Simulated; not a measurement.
Level of theory: DFT PBE, scalar-relativistic, plane waves, PAW. All cells share a 420 eV cutoff and Γ-centred k meshes spaced at most about 0.3 Å⁻¹ (about 0.25 or finer for metals, 2π included). No spin polarisation.

Temperature and zero-point effects are left out.

Two relaxed structures of NiH3:

1.

```cif
data_structure
_symmetry_space_group_name_H-M 'P-3m1'
_symmetry_Int_Tables_number 164
_cell_length_a 2.7088
_cell_length_b 2.7088
_cell_length_c 3.4011
_cell_angle_alpha 90.000
_cell_angle_beta 90.000
_cell_angle_gamma 120.000
_cell_volume 21.61
loop_
_atom_site_label
_atom_site_type_symbol
_atom_site_symmetry_multiplicity
_atom_site_Wyckoff_symbol
_atom_site_fract_x
_atom_site_fract_y
_atom_site_fract_z
_atom_site_occupancy
Ni1 Ni 1 a 0.00000 0.00000 0.00000 1
H1 H 2 d 0.33333 0.66667 0.19770 1
H2 H 1 b 0.00000 0.00000 0.50000 1
```

2.

```cif
data_structure
_symmetry_space_group_name_H-M 'R-3c:H'
_symmetry_Int_Tables_number 167
_cell_length_a 4.1596
_cell_length_b 4.1596
_cell_length_c 10.4936
_cell_angle_alpha 90.000
_cell_angle_beta 90.000
_cell_angle_gamma 120.000
_cell_volume 157.24
loop_
_atom_site_label
_atom_site_type_symbol
_atom_site_symmetry_multiplicity
_atom_site_Wyckoff_symbol
_atom_site_fract_x
_atom_site_fract_y
_atom_site_fract_z
_atom_site_occupancy
Ni1 Ni 6 b 0.66667 0.33333 0.33333 1
H1 H 18 e 0.37316 0.00000 0.25000 1
```

Question: Which would you expect to be lower, and how large is the difference?

Answer: Cell 1 is lower, by 68 meV/atom. Cell 1 has space group P-3m1 (No. 164), 5.4 Å³/atom and no gap on its mesh; cell 2 has the AlF3 type, space group R-3c (No. 167), 6.6 Å³/atom and no gap. Counting H atoms around Ni (those within 1.25 times the shortest such distance or 1.15 times the sum of covalent radii), cell 1 has Ni 8 and cell 2 has Ni 6. The denser one is the lower, and pressure would at first widen the difference. Even the lower one lies +0.17 eV/atom against the reference forms of the elements (uncorrected), so neither is stable at this level. Both come from invented guesses.

With hydrogen, zero-point motion can shift such differences by 10 meV/atom or more. A magnetic state wasn't ruled out in cells without spin, among them P-3m1, R-3c. Cells relaxed within their symmetry can be saddle points.
